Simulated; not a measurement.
# What moves the pressure of LuN?

```xyz
2
Lattice="0.0000 2.3808 2.3808 2.3808 0.0000 2.3808 2.3808 2.3808 0.0000" Properties=species:S:1:pos:R:3 pbc="T T T"
Lu    0.0000    0.0000    0.0000
N     2.3808    2.3808    2.3808
```

Atoms are numbered in the order listed.

The cell was built from the rocksalt type and relaxed in the same program, and has space group Fm-3m; it needn't be a known or the stable phase.

Method: DFT, PBE, all-electron LAPW, scalar-relativistic.

Settings: a Γ-centred 12×12×12 k mesh, Fermi–Dirac smearing of 0.05 eV, basis error target 0.5 meV/atom, no spin polarisation.

Spin–orbit coupling is off unless a change turns it on.

In this reference run the pressure is 0.1 GPa (positive in compression). Each change below is made alone, on the same k mesh, with fractional coordinates held unless an atom is moved; x, y and z are the Cartesian axes.

Problem. One change shifts the pressure by +5.5 GPa. Which?
A. functional r2scan
B. volume scaled by 0.97
C. spin-orbit coupling on
D. volume scaled by 1.03
E. no relativity
F. functional lda

Solution. B. The others give: volume scaled by 1.03, -4.7 GPa; functional lda, -11.7 GPa; functional r2scan, -2.9 GPa; no relativity, +11.7 GPa; spin-orbit coupling on, -0.6 GPa.

Time and hardware: 7 timed runs behind this (inputs of 2 atoms) needed 13 s to 4.3 min of wall time each (median 22 s), on one thread of Intel Xeon Platinum 8488C (Sapphire Rapids), where recorded. Some hosts were shared with other jobs. The program was a development build.
